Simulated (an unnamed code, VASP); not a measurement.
**One calculation of C, two programs**

```
C
1.0
     3.61539    0.00000    0.00000
    -1.80769    3.13102    0.00000
     0.00000    0.00000    1.28391
C
1
Direct
  0.00000 0.00000 0.00000
```

Alike in both runs: task relaxation of cell and atoms; functional PBE; k mesh 18 × 18 × 42; occupations gaussian, width 0.1 eV; no spin polarisation.

|  | VASP | unnamed code |
| --- | --- | --- |
| version | VASP 6.6.1 | unnamed code |
| potentials or method | VASP PAW PBE potentials, release 64 (C) | scalar-relativistic, plane waves, PAW |
| plane-wave cutoff (eV) | 600 | 420 |
| valence electrons in the cell | 4 | 4 |

The unnamed code gave:

```
gap on the k mesh at the Fermi level, each at its own relaxed structure (eV) : none
relaxed volume (Å³/atom)                                                     : 21.22
relaxed cell length with the largest relative difference (Å)                 : 4.372
energy change over the relaxation (meV/atom)                                 : -24
```

Problem. Which values does VASP return?

Solution. gap on the k mesh at the Fermi level, each at its own relaxed structure (eV): none; relaxed volume (Å³/atom): 19.28; relaxed cell length with the largest relative difference (Å): 4.167; energy change over the relaxation (meV/atom): -19.

A gap of «none» marks a metal or a gap that the smearing closes. One of these differences is far larger than is usual between the two programs; its cause wasn't traced.

Caveats: the volume moved by over 15 % (VASP).
